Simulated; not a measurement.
# 4 guesses for Mg₂ZnTeS₂ and where they end

Method: DFT PBE, scalar-relativistic, plane waves, PAW. All cells share a 420 eV cutoff and Γ-centred k meshes spaced about 0.3 Å⁻¹ or finer (0.25 for metals, 2π included). No spin polarisation in the final relaxations.

Each guess was relaxed in cell and atoms at zero pressure, within the symmetry of its start. These are static total energies at zero pressure. Coordination counts S or Te atoms around Mg and Zn (for each partner element, those within 1.25 times its shortest distance or 1.15 times the sum of covalent radii, where it is the nearest in units of that sum or under 1.3; a plus sign parts groups by distance over the sum of covalent radii).

```csv
guess,made from,start group,V start (Å³/atom),end group,V end (Å³/atom),coordination at the end,gap on mesh (eV),E over the lowest end (meV/atom)
1,a cell proposed by chemical analogy,Imm2,23.0,?,?,?,?,?
2,a cell proposed by chemical analogy,Cmc2_1,23.0,Cmc2_1,25.2,"Mg 4, Zn 4",2.43,0
3,a cell proposed by chemical analogy,P3m1,23.0,P3m1,25.3,"Mg 4, Zn 4",0.45,86
4,a cell proposed by chemical analogy,I4/mmm,20.7,I4/mmm,20.5,"Mg 6, Zn 4+2",0,137
```

Guess 1 as it starts:

```xyz
6
Lattice="-2.0100 6.0350 2.8450 2.0100 -6.0350 2.8450 2.0100 6.0350 -2.8450" Properties=species:S:1:pos:R:3 pbc="T T T"
Mg    0.0000    4.0193    0.0000
Mg    0.0000    8.0507    0.0000
Zn    0.0000    0.0000    0.0000
Te    2.0100    0.0000    1.4225
S     0.0000    2.0157    4.2675
S     2.0100    4.0193    1.4225
```

Task: Fill in the missing row: what does this guess relax into, and where does it rank?

Result: It ends in space group Imm2 (No. 44), with a = 4.175 Å, b = 12.320 Å, c = 5.888 Å, 25.2 Å³/atom and a gap of 1.85 eV; its coordination is Mg 4, Zn 4. It lies 2 meV/atom over the lowest end, within the noise of guess 2 and below guess 3. Counting S or Te atoms around Mg and Zn, this end and the lowest (guess 2) both have Mg 4, Zn 4.

```
Mg Zn Te S
1.0
    -2.08751    6.15991    2.94394
     2.08751   -6.15991    2.94394
     2.08751    6.15991   -2.94394
Mg Zn Te S
2 1 1 2
Cartesian
  0.0000 3.9302 0.1447
  0.0000 8.3896 0.1447
  0.0000 0.0000 5.6561
  2.0875 0.0000 1.3849
  0.0000 2.0414 4.4307
  2.0875 4.1186 1.4867
```

Formation energies are uncorrected and refer to the elements' standard structures at the same level.

Task: Is the lowest end bound against the elements?

Result: Yes: its formation energy is −1.051 eV/atom. It lies below the elements, which doesn't yet make it stable against other compounds or structures.

The k mesh leaves some 4 meV/atom of noise in the energy of each metallic cell. Spin–orbit coupling, which can matter for Te, is left out. Kohn–Sham gaps at this level usually fall short of measured ones. The missing spin–orbit coupling can work the other way here. The reference forms of S and Te are held partly by dispersion forces, which this level lacks. With atoms moved at random, Cmc2_1, Imm2 and P3m1 came back. Without a clear test, and held by symmetry: I4/mmm. A lower structure may well exist outside this small set. Some candidate types were left out of the draw beforehand, so a known form may be missing.

Time and hardware: 8 of the runs behind this (PBE cell relaxation; inputs of 6 to 12 atoms) needed 12 s to 4.2 min of wall time each (median 64 s), on one thread of Intel Xeon 6975P-C (Granite Rapids). Launch command: `dft run input.yaml --threads 1 --pin off --max-ram 2560MiB --backend cpu --events-out ev --progress --plain --runs-dir out`. The hosts were shared, and the program was a development build.
